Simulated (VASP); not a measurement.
# VN in VASP: relaxation of the atoms with PBE

Aim: the relaxation of the atoms of VN with PBE.

All numbers are computed with VASP 6.6.1; they aren't measurements. Logs are shortened: lines on timing, memory, paths and dates and some standing lists are left out, and cuts for length are marked.

## Step 1: The slab as given

The cell holds a slab with vacuum, 8 atoms: a = 2.885 Å, b = 2.885 Å, c = 20.120 Å, α = 90.00°, β = 90.00°, γ = 90.00°.

The cell was built by a generator and needn't be a form met in nature.

## Step 2: Relaxation of the atoms, PBE

INCAR

```
ALGO     = Normal         # electronic algorithm
DIPOL    = 0.5 0.5 0.500
EDIFF    = 1E-6           # SCF threshold, eV
EDIFFG   = -0.01          # ionic threshold
ENCUT    = 520            # plane-wave cutoff, eV
GGA      = PE             # functional
IBRION   = 2              # ionic algorithm
IDIPOL   = 3            
ISIF     = 2              # what is computed and relaxed
ISMEAR   = 1              # smearing method
KPAR     = 2            
LASPH    = True           # aspherical terms in the spheres
LCHARG   = False          # write CHGCAR
LDIPOL   = True         
LREAL    = False          # projectors in reciprocal space
LWAVE    = False          # write WAVECAR
NELM     = 120            # most SCF steps
NSW      = 90             # ionic steps
PREC     = Accurate       # precision mode
SIGMA    = 0.1            # smearing width, eV
```

KPOINTS

```
k-points
0
Gamma
  13 13 1
```

POSCAR

```
VN
1.0
    2.8849957000      0.0000000000      0.0000000000
    0.0000000000      2.8849957000      0.0000000000
    0.0000000000      0.0000000000     20.1200000000
V N
4 4
Direct
    0.0000000000      0.0000000000      0.3479125200
    0.5000000000      0.5000000000      0.4493041700
    0.0000000000      0.0000000000      0.5506958300
    0.5000000000      0.5000000000      0.6520874800
    0.5000000000      0.5000000000      0.3479125200
    0.0000000000      0.0000000000      0.4493041700
    0.5000000000      0.5000000000      0.5506958300
    0.0000000000      0.0000000000      0.6520874800
```

Potentials or basis: VASP PAW PBE potentials, release 64 (V_sv, N).

Command:

```
> cat potpaw_PBE.64/V_sv/POTCAR potpaw_PBE.64/N/POTCAR > POTCAR
> mpirun -np 2 vasp_std > vasp.out
```

OUTCAR:

```text
EDIFF = 1E-6
   EDIFFG = -0.01
   ENCUT = 520
   GGA = PE
   IBRION = 2
   ISIF = 2
   ISMEAR = 1
   LASPH = True
   LREAL = False
   NELM = 120
   NSW = 90
   PREC = Accurate

 ion  position               nearest neighbor table
   1  0.000  0.000  0.348-   6 2.04   5 2.04   5 2.04   5 2.04   5 2.04   2 2.88   2 2.88   2 2.88
                             2 2.88
   2  0.500  0.500  0.449-   5 2.04   6 2.04   6 2.04   6 2.04   6 2.04   7 2.04   1 2.88   1 2.88
                             1 2.88   1 2.88   3 2.88   3 2.88   3 2.88   3 2.88
   3  0.000  0.000  0.551-   8 2.04   7 2.04   7 2.04   7 2.04   7 2.04   6 2.04   4 2.88   4 2.88
                             4 2.88   4 2.88   2 2.88   2 2.88   2 2.88   2 2.88
   4  0.500  0.500  0.652-   7 2.04   8 2.04   8 2.04   8 2.04   8 2.04   3 2.88   3 2.88   3 2.88
                             3 2.88
   5  0.500  0.500  0.348-   2 2.04   1 2.04   1 2.04   1 2.04   1 2.04
   6  0.000  0.000  0.449-   1 2.04   2 2.04   2 2.04   2 2.04   2 2.04   3 2.04
   7  0.500  0.500  0.551-   4 2.04   3 2.04   3 2.04   3 2.04   3 2.04   2 2.04
   8  0.000  0.000  0.652-   3 2.04   4 2.04   4 2.04   4 2.04   4 2.04

  LATTYP: Found a simple tetragonal cell.
 ALAT       =     2.8849957000
 C/A-ratio  =     6.9740138607

  Lattice vectors:

 A1 = (   2.8849957000,   0.0000000000,   0.0000000000)
 A2 = (   0.0000000000,   2.8849957000,   0.0000000000)
 A3 = (   0.0000000000,   0.0000000000,  20.1200000000)

Analysis of symmetry for initial positions (statically):
=====================================================================
 Subroutine PRICEL returns:
 Original cell was already a primitive cell.

 Routine SETGRP: Setting up the symmetry group for a
 simple tetragonal supercell.

 Subroutine GETGRP returns: Found 16 space group operations
 (whereof  8 operations were pure point group operations)
 out of a pool of 16 trial point group operations.

The static configuration has the point symmetry C_4v.
 The point group associated with its full space group is D_4h.

Analysis of symmetry for dynamics (positions and initial velocities):
=====================================================================
 Subroutine PRICEL returns:
 Original cell was already a primitive cell.

 Routine SETGRP: Setting up the symmetry group for a
 simple tetragonal supercell.

 Subroutine GETGRP returns: Found 16 space group operations
 (whereof  8 operations were pure point group operations)
 out of a pool of 16 trial point group operations.

The dynamic configuration has the point symmetry C_4v.
 The point group associated with its full space group is D_4h.

 Subroutine INISYM returns: Found 16 space group operations
 (whereof  8 operations are pure point group operations),
 and found     1 'primitive' translations

----------------------------------------------------------------------------------------

                                     Primitive cell

  volume of cell :     167.4628

  direct lattice vectors                    reciprocal lattice vectors
     2.884995700  0.000000000  0.000000000     0.346620967  0.000000000  0.000000000
     0.000000000  2.884995700  0.000000000     0.000000000  0.346620967  0.000000000
     0.000000000  0.000000000 20.120000000     0.000000000  0.000000000  0.049701789

  length of vectors
     2.884995700  2.884995700 20.120000000     0.346620967  0.346620967  0.049701789

  position of ions in fractional coordinates (direct lattice)
     0.000000000  0.000000000  0.347912520
     0.500000000  0.500000000  0.449304170
     0.000000000  0.000000000  0.550695830
     0.500000000  0.500000000  0.652087480
     0.500000000  0.500000000  0.347912520
     0.000000000  0.000000000  0.449304170
     0.500000000  0.500000000  0.550695830
     0.000000000  0.000000000  0.652087480

  ion indices of the primitive-cell ions
   primitive index   ion index
                 1           1
                 2           2
                 3           3
                 4           4
                 5           5
                 6           6
                 7           7
                 8           8

----------------------------------------------------------------------------------------

 KPOINTS: k-points

Automatic generation of k-mesh.
 Grid dimensions read from file:
 generate k-points for:   13   13    1

 Generating k-lattice:

  Cartesian coordinates                     Fractional coordinates (reciprocal lattice)
     0.026663151  0.000000000  0.000000000     0.076923077  0.000000000  0.000000000
     0.000000000  0.026663151  0.000000000     0.000000000  0.076923077  0.000000000
     0.000000000  0.000000000  0.049701789     0.000000000  0.000000000  1.000000000

  Length of vectors
     0.026663151  0.026663151  0.049701789

  Shift w.r.t. Gamma in fractional coordinates (k-lattice)
     0.000000000  0.000000000  0.000000000

 Subroutine IBZKPT returns following result:
 ===========================================

 Found     28 irreducible k-points:

 Following reciprocal coordinates:
            Coordinates               Weight
  0.000000  0.000000  0.000000      1.000000
  0.076923  0.000000  0.000000      4.000000
  0.153846  0.000000  0.000000      4.000000
  0.230769  0.000000  0.000000      4.000000
  0.307692  0.000000  0.000000      4.000000
  0.384615  0.000000  0.000000      4.000000
[... 16 lines left out ...]
  0.307692  0.307692  0.000000      4.000000
  0.384615  0.307692  0.000000      8.000000
 [... further k-points ...]
   k-points           NKPTS =     28   k-points in BZ     NKDIM =     28   number of bands    NBANDS=     43
   number of dos      NEDOS =    301   number of ions     NIONS =      8
   total plane-waves  NPLWV =  86400
   dimension x,y,z NGX =    24 NGY =   24 NGZ =  150
   dimension x,y,z NGXF=    48 NGYF=   48 NGZF=  300
   ions per type =               4   4
   NGX,Y,Z   is equivalent  to a cutoff of  13.83, 13.83, 12.39 a.u.
   NGXF,Y,Z  is equivalent  to a cutoff of  27.66, 27.66, 24.79 a.u.
 SYSTEM =  unknown system
   PREC   = accura    normal or accurate (medium, high low for compatibility)
   ISTART =      0    job   : 0-new  1-cont  2-samecut
   ICHARG =      2    charge: 1-file 2-atom 10-const
   ISPIN  =      1    spin polarized calculation?
   LNONCOLLINEAR =      F non collinear calculations
   LSORBIT =      F    spin-orbit coupling
   LASPH  =      T    aspherical Exc in radial PAW
   ENCUT  =  520.0 eV  38.22 Ry    6.18 a.u.   5.36  5.36 37.41*2*pi/ulx,y,z
   NELM   =    120;   NELMIN=  2; NELMDL= -5     # of ELM steps
   EDIFF  = 0.1E-05   stopping-criterion for ELM
   LREAL  =      F    real-space projection
   EDIFFG = -.1E-01   stopping-criterion for IOM
   NSW    =     90    number of steps for IOM
   IBRION =      2    ionic relax: 0-MD 1-quasi-New 2-CG
   NFREE  =      1    steps in history (QN), initial steepest desc. (CG)
   ISIF   =      2    stress and relaxation
   ISYM   =      2    0-nonsym 1-usesym 2-fastsym
   POTIM  = 0.5000    time-step for ionic-motion
   TEBEG  =    0.0;   TEEND  =   0.0 temperature during run
   PSTRESS=    0.0 pullay stress
   NELECT =      72.0000    total number of electrons
   NUPDOWN=      -1.0000    fix difference up-down
   EMIN   =  10.00;   EMAX   =-10.00  energy-range for DOS
   EFERMI =   0.00;   METHOD = LEGACY
   ISMEAR =     1;   SIGMA  =   0.10  broadening in eV -4-tet -1-fermi 0-gaus
   EFERMI_NEDOS =   21; number of points for ismear=-14 and -15
   IALGO  =     38    algorithm
   IMIX   =      4    mixing-type and parameters
     AMIX     =   0.40;   BMIX     =  1.00
     AMIX_MAG =   1.60;   BMIX_MAG =  1.00
  volume/ion in A,a.u.               =      20.93       141.26
  Fermi-wavevector in a.u.,A,eV,Ry     =   1.235605  2.334954 20.772273  1.526719
  Thomas-Fermi vector in A             =   2.370247
   LORBIT       =      0    0 simple, 1 ext, 2 COOP (PROOUT), +10 PAW based schemes
   GGA     = PE    functional components
   LHFCALC =     F    Hartree Fock is set to
   AEXX    =    0.0000 exact exchange contribution
   IVDW    =     0    specifies the selected vdW correction
   LEPSILON=     F    determine dielectric tensor
   LRPA    =     F    only Hartree local field effects (RPA)
 conjugate gradient relaxation of ions
 non-spin polarized calculation
 Methfessel and Paxton  Order N= 1 SIGMA  =   0.10
  energy-cutoff  :      520.00
  volume of cell :      167.46
 maximum number of plane-waves:      4549
 NGX is ok and might be reduce to    24
   NGX = 11   NGY = 11   NGZ = 75

--------------------------------------- Ionic step        1  -------------------------------------------

 number of electron      71.9999990 magnetization

 Free energy of the ion-electron system (eV)
  ---------------------------------------------------
  ext. energy  EPLUGINS =         0.00000000
  ---------------------------------------------------
  free energy    TOTEN  =       -75.94466955 eV

  energy without entropy =      -75.93742787  energy(sigma->0) =      -75.94225566

------------------------ aborting loop because EDIFF is reached ----------------------------------------

  FORCE on cell =-STRESS in cart. coord.  units (eV):
  Direction    XX          YY          ZZ          XY          YZ          ZX
  --------------------------------------------------------------------------------------
  -------------------------------------------------------------------------------------
  Total       -2.0890220     -2.0890220     -0.5899001      0.0000000      0.0000000      0.0000000
  in kB      -19.9864322    -19.9864322     -5.6437885      0.0000000      0.0000000      0.0000000
  external PRESSURE =     -15.2055510 kB  Pullay stress =       0.0000000 kB
[... 107 lines left out ...]
  FREE ENERGIE OF THE ION-ELECTRON SYSTEM (eV)
  ---------------------------------------------------
  free  energy   TOTEN  =       -76.4741049194 eV

  energy  without entropy=      -76.4713038545  energy(sigma->0) =      -76.47317123

[... ionic steps 4 to 10 ...]

--------------------------------------- Ionic step       11  -------------------------------------------

 number of electron      71.9999990 magnetization

------------------------ aborting loop because EDIFF is reached ----------------------------------------
[... 37 lines left out ...]
--------------------------------------- Ionic step       12  -------------------------------------------

 number of electron      71.9999990 magnetization

 dipolmoment           0.000000      0.000000      0.000000 electrons x Angstroem

------------------------ aborting loop because EDIFF is reached ----------------------------------------

  FORCE on cell =-STRESS in cart. coord.  units (eV):
  Direction    XX          YY          ZZ          XY          YZ          ZX
  --------------------------------------------------------------------------------------
  -------------------------------------------------------------------------------------
  Total       -4.8892492     -4.8892492     -0.0395117      0.0000000      0.0000000      0.0000000
  in kB      -46.7772229    -46.7772229     -0.3780226      0.0000000      0.0000000      0.0000000
  external PRESSURE =     -31.3108228 kB  Pullay stress =       0.0000000 kB
[... 29 lines left out ...]
--------------------------------------- Ionic step       13  -------------------------------------------

 number of electron      71.9999990 magnetization

 dipolmoment           0.000000      0.000000     -0.000000 electrons x Angstroem

 Free energy of the ion-electron system (eV)
  ---------------------------------------------------
  ext. energy  EPLUGINS =         0.00000000
  ---------------------------------------------------
  free energy    TOTEN  =       -76.62910914 eV

  energy without entropy =      -76.63451462  energy(sigma->0) =      -76.63091097

 E-fermi :   2.6730     XC(G=0):  -6.5381

 val. band max:        2.6671406086   @ k =   0.0769   0.0769   0.0000
 cond. band min:       2.6984317096   @ k =   0.1538   0.0769   0.0000
 fundamental gap:      0.0312911010
 Fermi energy:         2.6729976987

 k-point     1 :       0.0000    0.0000    0.0000
  band No.  band energies     occupation
      1     -62.5760      2.00000
      2     -62.5611      2.00000
      3     -62.4740      2.00000
      4     -62.4626      2.00000
      5     -36.5272      2.00000
      6     -36.4644      2.00000
[... 1093 lines left out ...]
     42       4.0285     -0.00000
     43       4.1374     -0.00000

 [... further k-points ...]

------------------------ aborting loop because EDIFF is reached ----------------------------------------

 vacuum level on the upper side and lower side of the slab       (xc-potential included)        -0.260        -0.260

  FORCE on cell =-STRESS in cart. coord.  units (eV):
  Direction    XX          YY          ZZ          XY          YZ          ZX
  --------------------------------------------------------------------------------------
  -------------------------------------------------------------------------------------
  Total       -4.9285709     -4.9285709     -0.0619194      0.0000000      0.0000000      0.0000000
  in kB      -47.1534282    -47.1534282     -0.5924057      0.0000000      0.0000000      0.0000000
  external PRESSURE =     -31.6330874 kB  Pullay stress =       0.0000000 kB
[... 23 lines left out ...]
  FREE ENERGIE OF THE ION-ELECTRON SYSTEM (eV)
  ---------------------------------------------------
  free  energy   TOTEN  =       -76.6291091442 eV

  energy  without entropy=      -76.6345146230  energy(sigma->0) =      -76.63091097

 reached required accuracy - stopping structural energy minimisation

 vacuum level on the upper side and lower side of the slab         6.257         6.257
```

It took 13 min on 2 MPI ranks of Intel Xeon Platinum 8559C (Emerald Rapids), shared host; peak memory 0.38 GiB.

Results:

- Free energy: -76.6291 eV
- Energy gained by relaxing: 85.6 meV/atom
- Ionic steps: 13
- Largest force after relaxing: 0.010 eV/Å
- Band gap on the k mesh: none (metal or under the smearing width)

Forces in eV/Å, atoms in the order of the input:
```
V    0.000  0.000 -0.007
V    0.000  0.000 -0.007
V    0.000  0.000  0.007
V    0.000  0.000  0.007
N    0.000  0.000  0.004
N    0.000  0.000  0.010
N    0.000  0.000 -0.010
N    0.000  0.000 -0.004
```

The path:
| step | energy change (eV) | largest force (eV/Å) | pressure (GPa) |
| --- | --- | --- | --- |
| 1 | 0.0000 | 2.3025 | -1.52 |
| 2 | -0.5294 | 0.8946 | -0.50 |
| 3 | -0.5294 | 0.8706 | -0.52 |
| 4 | -0.6260 | 0.4292 | -1.32 |
| 5 | -0.6581 | 0.3212 | -2.08 |
| 6 | -0.6729 | 0.2123 | -2.44 |
| 7 | -0.6744 | 0.2687 | -2.59 |
| 8 | -0.6809 | 0.1342 | -2.60 |
| 9 | -0.6809 | 0.1319 | -2.60 |
| 10 | -0.6837 | 0.0551 | -2.90 |
| 11 | -0.6843 | 0.0212 | -3.13 |
| 12 | -0.6843 | 0.0213 | -3.13 |
| 13 | -0.6844 | 0.0098 | -3.16 |

Final structure:
```xyz
8
Lattice="2.8850 0.0000 0.0000 0.0000 2.8850 0.0000 0.0000 0.0000 20.1200" Properties=species:S:1:pos:R:3 pbc="T T T"
V     0.0000    2.8850    7.0854
V     1.4425    1.4425    8.9190
V     2.8850    2.8850   11.2010
V     1.4425    1.4425   13.0346
N     1.4425    1.4425    6.8075
N     0.0000    0.0000    9.0340
N     1.4425    1.4425   11.0860
N     0.0000    0.0000   13.3125
```

Caveat: the run has no spin polarisation. With open d or f shells a metallic result of PBE can be an artefact of self-interaction; +U or a hybrid may open a gap.
